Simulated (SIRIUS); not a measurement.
Set up this calculation in SIRIUS 7.10.0, as the native input.

```yaml
Task: single point
Functional: PBE
Potentials_or_basis: PseudoDojo 0.4.1 PBE standard (scalar relativistic)
Cutoff: 1254 eV
Density_cutoff: 5016 eV
k_mesh: 9 × 9 × 5
Occupations: fermi-dirac, width 0.05 eV
Spin: no spin polarisation
Libxc_names: "[\"XC_GGA_X_PBE\", \"XC_GGA_C_PBE\"]"
Energy_tol: 1e-08 Ha
Density_tol: 1e-06
Mixer: anderson
Mixing_beta: 0.7
Max_scf: 100
Radial_cutoff_for_the_potentials'_integrals: 6.5 bohr
```

Crystal: Cu2O.

```xyz
3
Lattice="2.9738 0.0000 0.0000 0.0000 2.9738 0.0000 0.0000 0.0000 5.2942" Properties=species:S:1:pos:R:3 pbc="T T T"
Cu    0.0000    0.0000    3.9398
Cu    0.0000    0.0000    1.3543
O     0.0000    0.0000    0.0000
```

The cell was built by a generator and needn't be a form met in nature.

One way to write it, as run:

sirius.json

```json
{
  "control": {
    "processing_unit": "cpu",
    "verbosity": 2,
    "num_bands_to_print": 32,
    "print_forces": true,
    "print_stress": true
  },
  "parameters": {
    "electronic_structure_method": "pseudopotential",
    "xc_functionals": ["XC_GGA_X_PBE", "XC_GGA_C_PBE"],
    "gk_cutoff": 9.6,
    "pw_cutoff": 19.2,
    "ngridk": [9, 9, 5],
    "shiftk": [0, 0, 0],
    "smearing": "fermi_dirac",
    "smearing_width": 0.0018374661,
    "num_bands": 32,
    "num_mag_dims": 0,
    "num_dft_iter": 100,
    "energy_tol": 1e-08,
    "density_tol": 1e-06
  },
  "iterative_solver": {
    "type": "davidson",
    "min_tolerance": 1e-09,
    "tolerance_scale": [0.1, 0.25]
  },
  "mixer": {
    "type": "anderson",
    "beta": 0.7,
    "max_history": 8
  },
  "settings": {
    "tol_ne": 1e-10,
    "pseudo_grid_cutoff": 6.5
  },
  "unit_cell": {
    "lattice_vectors": [
      [5.619610630861, 0.0, 0.0],
      [0.0, 5.619610630861, 0.0],
      [0.0, 0.0, 10.004568093486]
    ],
    "atom_coordinate_units": "lattice",
    "atom_types": ["Cu", "O"],
    "atom_files": {
      "O": "O.json",
      "Cu": "Cu.json"
    },
    "atoms": {
      "Cu": [
        [0.0, 0.0, 0.7441835],
        [0.0, 0.0, 0.2558165]
      ],
      "O": [
        [0.0, 0.0, 0.0]
      ]
    }
  }
}
```

Potentials or basis: PseudoDojo 0.4.1 PBE standard (scalar relativistic).

Command:

```bash
$ upf_to_json O.upf
$ upf_to_json Cu.upf
$ OMP_NUM_THREADS=1 sirius.scf --input=sirius.json --output=out.json --task=0
```

Results of the run:

```
Pressure               : 81.7 GPa
Largest force          : 27.588 eV/Å
Band gap on the k mesh : none (metal or under the smearing width)
```

Caveat: the pressure on the cell as given is tens of GPa; the run has no spin polarisation; semilocal functionals often make such compounds metallic where correlation or magnetic order opens a gap, which also shifts bond lengths; forces of over 1 eV/Å show positions far from the minimum, so gaps and moduli don't describe the material at rest.

It took 3.4 min on 1 thread of Arm Neoverse V1 (shared host), peak memory 0.66 GiB.
